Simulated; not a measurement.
Level of theory: DFT PBE, scalar-relativistic, plane waves, PAW. Cutoff 420 eV, Γ-centred meshes of about 0.25 Å⁻¹ or finer for metals and 0.3 Å⁻¹ for insulators (2π included), Gaussian smearing. Collinear spin where magnetic atoms keep a moment.

Relaxed structures of Sc₅S, with energies over the first row. Coordination counts Sc atoms around S (those within 1.25 times the shortest such distance or 1.15 times the sum of covalent radii).

```json
{"#": "1", "form": "P-3m1", "sites": "Sc 2d, 2d, 1b; S 1a", "V (Å³/atom)": "23.1", "coordination": "S 6", "ΔE (meV/atom)": "0", "moments": "no moments"}
{"#": "2", "form": "P-6m2", "sites": "Sc 2h, 2g, 1d; S 1a", "V (Å³/atom)": "22.9", "coordination": "S 6", "ΔE (meV/atom)": "1", "moments": "no moments"}
{"#": "3", "form": "I4/m", "sites": "Sc 8h, 2b; S 2a", "V (Å³/atom)": "23.4", "coordination": "S 6", "ΔE (meV/atom)": "31", "moments": "no moments"}
{"#": "4", "form": "P-3m1", "sites": "Sc 2c, 2d, 1b; S 1a", "V (Å³/atom)": "23.6", "coordination": "S 6", "ΔE (meV/atom)": "133", "moments": "ferromagnetic moments up to 0.5 μB"}
```

A further structure, relaxed alike (no moments):

```xyz
6
Lattice="3.3138 0.0000 0.0000 0.0000 3.3138 0.0000 0.0000 0.0000 12.0255" Properties=species:S:1:pos:R:3 pbc="T T T"
Sc    1.6569    1.6569    3.7028
Sc    1.6569    1.6569    8.3227
Sc    0.0000    0.0000    1.5271
Sc    0.0000    0.0000   10.4984
Sc    0.0000    0.0000    6.0127
S     1.6569    1.6569    0.0000
```

Problem. Place it among the others.

Solution. It falls between rows 3 and 4, 118 meV/atom above row 1, with space group P4/mmm (No. 123) and 22.0 Å³/atom. Counting Sc atoms around S, this cell has S 8 and row 1 has S 6. Around Sc on a site of symmetry 4mm lie 12 Sc at 3.20–3.31 Å and 1 S at 3.70 Å; Sc on a second site of symmetry 4mm has 4 S at 2.80 Å and 9 Sc at 3.05–3.31 Å; Sc on a site of symmetry 4/mmm is surrounded by 12 Sc at 3.29–3.31 Å; S has 8 Sc at 2.80 Å, 4 S at 3.31 Å and 2 Sc at 3.70 Å.

For metals, differences of a few meV/atom aren't resolved. A magnetic state wasn't ruled out in cells without spin, among them P-6m2. The magnetic state reached may not be the lowest. Trial moments fell under 0.15 μB along the way in P-3m1, I4/m and P4/mmm; another start might hold them. With atoms moved at random, row 1, row 2 and row 3 came back. Row 4 and the further cell had no clear such test and can be saddle points. Some structure types and database cells were kept out of the candidates from the start, so a known form may be missing.

Wall-clock times, where recorded: PBE single point (4 runs, 6 atoms), 17 to 27 s each on one thread; PBE cell relaxation (5 runs, 6 atoms), 76 s to 2.1 min each on one thread; PBE phonon run, 19 min on 3 threads. They ran on Intel Xeon Platinum 8488C (Sapphire Rapids). Launch command of the longest: `dft run input.yaml --threads 3 --pin off --max-ram 7680MiB --backend cpu --events-out ev --progress --plain --runs-dir out`. This isn't a like-for-like benchmark. The hosts were shared, so the times are rough. The program was a development build.
